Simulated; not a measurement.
Computed with an electronic-structure code, DFT PBE, scalar-relativistic, plane waves, PAW. Settings: cutoff 420 eV, Γ-centred meshes spaced at most about 0.3 Å⁻¹, and about 0.25 Å⁻¹ or finer for metals (2π included), Gaussian smearing. No spin polarisation in the final relaxations.

All energies are static (0 K, no zero-point motion). All come from trial cells, and lower structures may exist.

Problem. Order these relaxed structures of SrAl2O2 by energy, lowest first, with the energy over the lowest of them.
A.

Space group P6/mmm (No. 191). a = 5.048 Å, b = 5.048 Å, c = 3.633 Å, α = 90.00°, β = 90.00°, γ = 120.00°
```tsv
atom	site	symmetry	x	y	z
Sr	1b	6/mmm	0.0000	0.0000	0.5000
Al	2c	-6m2	0.3333	0.6667	0.0000
O	2d	-6m2	0.3333	0.6667	0.5000
```

B.

Space group P-3m1 (No. 164). a = 3.488 Å, b = 3.488 Å, c = 8.028 Å, α = 90.00°, β = 90.00°, γ = 120.00°
| atom | site | symmetry | x | y | z |
| --- | --- | --- | --- | --- | --- |
| Sr | 1b | -3m. | 0.0000 | 0.0000 | 0.5000 |
| Al | 2d | 3m. | 0.3333 | 0.6667 | 0.8545 |
| O | 2d | 3m. | 0.3333 | 0.6667 | 0.0965 |

C.

Space group I4/mmm (No. 139). a = 3.531 Å, b = 3.531 Å, c = 14.102 Å, α = 90.00°, β = 90.00°, γ = 90.00°
| atom | site | symmetry | x | y | z |
| --- | --- | --- | --- | --- | --- |
| Sr | 2a | 4/mmm | 0.0000 | 0.0000 | 0.0000 |
| Al | 4e | 4mm | 0.5000 | 0.5000 | 0.1905 |
| O | 4d | -4m2 | 0.0000 | 0.5000 | 0.2500 |

D.

Space group Cmmm (No. 65). a = 4.135 Å, b = 13.144 Å, c = 3.191 Å, α = 90.00°, β = 90.00°, γ = 90.00°
```
atom  site  symmetry       x       y       z
  Sr    2b       mmm  0.5000  0.0000  0.0000
  Al    4j       m2m  0.0000  0.1876  0.5000
   O    4i       m2m  0.0000  0.1140  0.0000
```

Solution. D (0 meV/atom), C (33 meV/atom), A (230 meV/atom), B (301 meV/atom). Forms: D Cmmm; C I4/mmm; A P6/mmm; B P-3m1. Counting O atoms around Al and Sr (those within 1.25 times the shortest such distance or 1.15 times the sum of covalent radii; the shortest distance is added where it is long for a bond): D has Sr 4, Al 2; C has Sr 8 from 3.9 Å, Al 4; A has Sr 6, Al 2; B has Sr 6 from 3.8 Å, Al 4.

Cells relaxed within their symmetry can be saddle points. The Cmmm cell of SrAl2O2 came from shaking the P6/mmm one. Some types were kept out of the candidates beforehand, so the set may lack a known form.

Time and hardware: 4 of the runs behind this (PBE cell relaxation; inputs of 5 atoms) took 47 s to 3.6 min of wall time each, on one thread of Intel Xeon at 2.7 GHz. Launch command: `dft run input.yaml --threads 1 --pin off --max-ram 2560MiB --backend cpu --events-out ev --progress --plain --runs-dir out`. The hosts were shared, and the program was a development build.
